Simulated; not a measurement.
# Relaxing cobalt (bcc)

Computed with DFT, BLYP, plane waves (420 eV) with PAW, scalar-relativistic. (PAW data from PBE, frozen cores regenerated.)

k-point mesh 11×11×11, Fermi-Dirac smearing 0.05 eV, starting moments 1.70, -1.70 μB. Cell and atoms relax.

Starting structure:

```cif
data_structure
_symmetry_space_group_name_H-M 'P 1'
_symmetry_Int_Tables_number 1
_cell_length_a 2.8083
_cell_length_b 2.8083
_cell_length_c 2.8083
_cell_angle_alpha 90.000
_cell_angle_beta 90.000
_cell_angle_gamma 90.000
_cell_volume 22.15
loop_
_atom_site_label
_atom_site_type_symbol
_atom_site_fract_x
_atom_site_fract_y
_atom_site_fract_z
_atom_site_occupancy
Co1 Co 0.00000 0.00000 0.00000 1
Co2 Co 0.50000 0.50000 0.50000 1
```

What cell does the relaxation end in?

Im-3m (spin ignored) with a = 2.816 Å; 11.17 Å³ per atom against 11.07 at the start (0.8 %).

How much energy does the relaxation gain?

0.5 meV per atom.

Which magnetic state does it end in?

antiferromagnetic, largest moment 0.82 μB in the atomic sphere; moments 0.82, -0.82 μB.

Timing: the BLYP relaxation behind this (2 atoms in its input) took 5.8 s of wall time on 2 threads of Arm Neoverse V1. The host was shared with other jobs. The program was a development build.
